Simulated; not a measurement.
**From three elastic constants to directional properties of GaAs**

The calculation used DFT HSE06, scalar-relativistic, plane waves, PAW. Settings: 420 eV plane-wave cutoff, Γ-centred 6×6×6 mesh, fixed occupations. No spin polarisation.

The cell is fixed (symmetry leaves no force on the atoms) and stands under 0.0 GPa:
```
CELL_PARAMETERS angstrom
0.00000 2.84110 2.84110
2.84110 0.00000 2.84110
2.84110 2.84110 0.00000
ATOMIC_POSITIONS crystal
Ga 0.00000 0.00000 0.00000
As 0.25000 0.25000 0.25000
```

The cell is the ideal cubic zincblende prototype.

With ions relaxed, on the cubic axes: C11 = 118.0, C12 = 49.8, C44 = 59.7 GPa. The density is 5.237 g/cm³.

**Question.** Is the crystal stable against strain, and how anisotropic is it?

**Answer.** Born's conditions hold: C11 + 2C12 = 217.6, C11 − C12 = 68.2 and C44 = 59.7 GPa are all positive. B = (C11 + 2C12)/3 = 72.5 GPa. The two shear moduli are C44 and C′ = (C11 − C12)/2 = 34.1 GPa, so Zener's ratio is A = C44/C′ = 1.75: the tetragonal shear C′ is the soft one, as in many fcc and bcc metals and zincblende crystals. The Cauchy pressure C12 − C44 is -9.8 GPa; it would vanish for pair forces between atoms on inversion centres at zero pressure, and a negative value is usual with directional bonding, though many-body forces give one in some ionic oxides too.

**Question.** Give the sound speeds along the three symmetry directions.

**Answer.** The Christoffel equation gives ρv² for each branch:
```
direction branch                    ρv²    GPa v (m/s)
    [100]              L                    C11  118.0     4747
    [100]         T (×2) C44   59.7     3376
    [110]              L   (C11 + C12 + 2C44)/2  143.6     5236
    [110]   T, u ∥ [001]                    C44   59.7     3376
    [110]  T, u ∥ [1-10]          (C11 − C12)/2   34.1     2551
    [111]              L  (C11 + 2C12 + 4C44)/3  152.1     5389
    [111]         T (×2) (C11 − C12 + C44)/3   42.6     2852
```

In a piezoelectric crystal some branches stiffen further, which is left out.

**Question.** How does Young's modulus depend on direction?

**Answer.** Inverting gives S11 = 11.312, S12 = -3.359, S44 = 16.759 TPa⁻¹. Along a unit vector (l, m, n), 1/E = S11 − 2(S11 − S12 − S44/2)(l²m² + m²n² + n²l²), where the last bracket is 0, 1/4 and 1/3 for [100], [110] and [111]: E = 88, 122 and 140 GPa. With A > 1 the body diagonal is stiffest. For a film on (001), the biaxial modulus is C11 + C12 − 2C12²/C11 = 126 GPa and the normal strain is −2C12/C11 = -0.84 times the in-plane one.

Cost: 2 runs of about 69 core-minutes in all, on Arm Neoverse V1 (shared hosts).

GaAs resists shear on the cube faces much better than tetragonal distortion, with C44 at 59.7 GPa against 34.1 GPa for C′. The reason lies in the tetrahedral sp³ network. A tetragonal shear leaves the ⟨111⟩ bonds unchanged in length to first order and only bends the angles between them, which costs little. The C44 strain also stretches and compresses bonds, although the relative shift of the Ga and As sublattices relieves part of that cost.

The same geometry makes Young's modulus largest along [111], where a pull loads one set of bonds head-on, and smallest along [100], where the structure can yield largely by opening and closing angles. The slowest sound wave, along [110] with [1-10] polarisation, is governed by C′ alone.

The bulk modulus is slightly below the measured one, probably because the calculated lattice is a little too large. The positive Born combinations establish stability against small homogeneous strains, but not against phonons of finite wavevector.
